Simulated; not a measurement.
# LaAs: a single-point run

The task is a single-point run on LaAs. The structure is shown as the input types it. The cell is built on a prototype (CsCl type) and needn't be the phase found in nature.

Computed with an electronic-structure code (density functional or hybrid calculation with the settings of its input, plane waves (as first typed), unless a step's input says otherwise).

### Step 1. The structure to begin with

It takes space group Pm-3m (No. 221, cubic). Conventional cell: a = 3.744 Å, b = 3.744 Å, c = 3.744 Å, α = 90.00°, β = 90.00°, γ = 90.00°. La (site symmetry m-3m) is surrounded by 8 As at 3.24 Å. Around As (site symmetry m-3m) lie 8 La at 3.24 Å.

Structure file:

```
CELL_PARAMETERS angstrom
3.74405 0.00000 0.00000
0.00000 3.74405 0.00000
0.00000 0.00000 3.74405
ATOMIC_POSITIONS crystal
La 0.00000 0.00000 0.00000
As 0.50000 0.50000 0.50000
```

### Step 2. Input and run

input.yaml reads:

```yaml
crystal:
  lattice:
    - [3.7440549192, 0.0, 0.0]
    - [0.0, 3.7440549192, 0.0]
    - [0.0, 0.0, 3.7440549192]
  atoms:
    - { symbol: La, position: [0.0, 0.0, 0.0] }
    - { symbol: As, position: [0.5, 0.5, 0.5] }
kpoints:
  mp_grid: { grid: [6, 6, 6] }
hamiltonian:
  xc: pbe
scf:
  occupations: { method: fermi_dirac, width: 0.02 }
  n_extra_bands: 4
  max_iter: 57
output:
  forces: true
  stress: true
  eigenvalues: true
basis:
  ecutrho_ratio: 1
```

Launch:

```sh
$ dft run input.yaml --threads 4 --pin off --max-ram 3686MiB --backend cpu --events-out ev --progress --plain --runs-dir out
```

**Question.** How will this run end, and is anything wrong with its input?

The run converged and reported no error, with warnings (cutoff below recommended). Its log warns: «basis.ecutrho_ratio = 1 (ecutrho = 420 eV) is below the records' recommended 1680 eV»

In the input, basis.ecutrho_ratio is 1. The density grid can't hold the products of the orbitals.

The test: delete basis.ecutrho_ratio (the default then holds).

Of two timed runs behind this (inputs of 2 atoms), the shorter took 0.99 s of wall time and the longer 1.1 s, on 4 threads of Arm Neoverse N1. Among them: PBE single point, 0.99 s. The hosts were shared with other jobs. The program was a development build.
